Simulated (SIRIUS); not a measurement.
The system is CuO.

```
CELL_PARAMETERS angstrom
2.83633 0.00000 0.00000
-1.41816 2.45633 0.00000
0.00000 0.00000 2.76811
ATOMIC_POSITIONS crystal
Cu 0.00000 0.00000 0.00000
O 0.66667 0.33333 0.50000
```

Measurements of this composition are mostly on another form, of space group No. 15.

Base run:

```yaml
Program: SIRIUS 7.10.0
Functional: AM05
Potentials_or_basis: PseudoDojo 0.4.1 PBE standard (scalar relativistic)
Cutoff: 1254 eV
Density_cutoff: 5016 eV
k_mesh: 9 × 9 × 8
Occupations: fermi-dirac, width 0.05 eV
Spin: no spin polarisation
```

Its results: band gap on the k mesh none (metal or under the smearing width); pressure -9.7 GPa.

Task: The run is repeated on the same cell with these changes: functional from AM05 to revPBE; libxc names from ["XC_GGA_X_AM05", "XC_GGA_C_AM05"] to ["XC_GGA_X_PBE_R", "XC_GGA_C_PBE"]. What comes out?

Result: Band gap on the k mesh none (metal or under the smearing width); pressure 3.2 GPa.

Caveats: the potentials were made for another functional, which shifts forces and pressure; an odd number of electrons without spin polarisation forces a metal; a magnetic or distorted state may lie lower; the run has no spin polarisation; semilocal functionals often make such compounds metallic where correlation or magnetic order opens a gap, which also shifts bond lengths.

Wall times with 2 atoms in the input: AM05 single point, 51 s; revPBE single point, 52 s. They ran on one thread of Arm Neoverse V1. This isn't a like-for-like benchmark. The hosts were shared with other jobs.
